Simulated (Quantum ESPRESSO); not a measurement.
Crystal: Nb3W.

```
CELL_PARAMETERS angstrom
4.20527 0.00000 0.00000
-2.10263 3.64187 0.00000
0.00000 0.00000 4.43822
ATOMIC_POSITIONS crystal
Nb 0.00000 0.00000 0.50000
Nb 0.33333 0.66667 0.00000
Nb 0.66667 0.33333 0.00000
W 0.00000 0.00000 0.00000
```

The cell was built by a generator and needn't be a form met in nature.

Base run:

* Program: Quantum ESPRESSO 7.5
* Functional: PBE
* Potentials or basis: SSSP 1.3 efficiency PBE
* Cutoff: 748 eV
* Density cutoff: 5987 eV
* k mesh: 7 × 7 × 6
* Occupations: fermi-dirac, width 0.05 eV
* Spin: no spin polarisation

Its results: band gap on the k mesh none (metal or under the smearing width); pressure 75.2 GPa.

Problem. The run is repeated on the same cell with these changes: functional from PBE to PW91; potentials or basis from SSSP 1.3 efficiency PBE to PseudoDojo 0.4 SR PBE stringent; cutoff from 748 eV to 1116 eV; density cutoff from 5987 eV to 4463 eV. What comes out?

Solution. Band gap on the k mesh none (metal or under the smearing width); pressure 74.6 GPa.

Caveats: the pressure on the cell as given is tens of GPa; the potentials were made for another functional, which shifts forces and pressure (some runs); spin-orbit coupling is left out, which moves the levels of the heavy elements (some runs).

Wall times with 4 atoms in the input: PBE single point, 86 s; PW91 band structure, 3.5 min. They ran on one thread of Intel Xeon Platinum 8488C (Sapphire Rapids). The times give a sense of scale, and aren't a controlled comparison. The hosts were shared with other jobs.
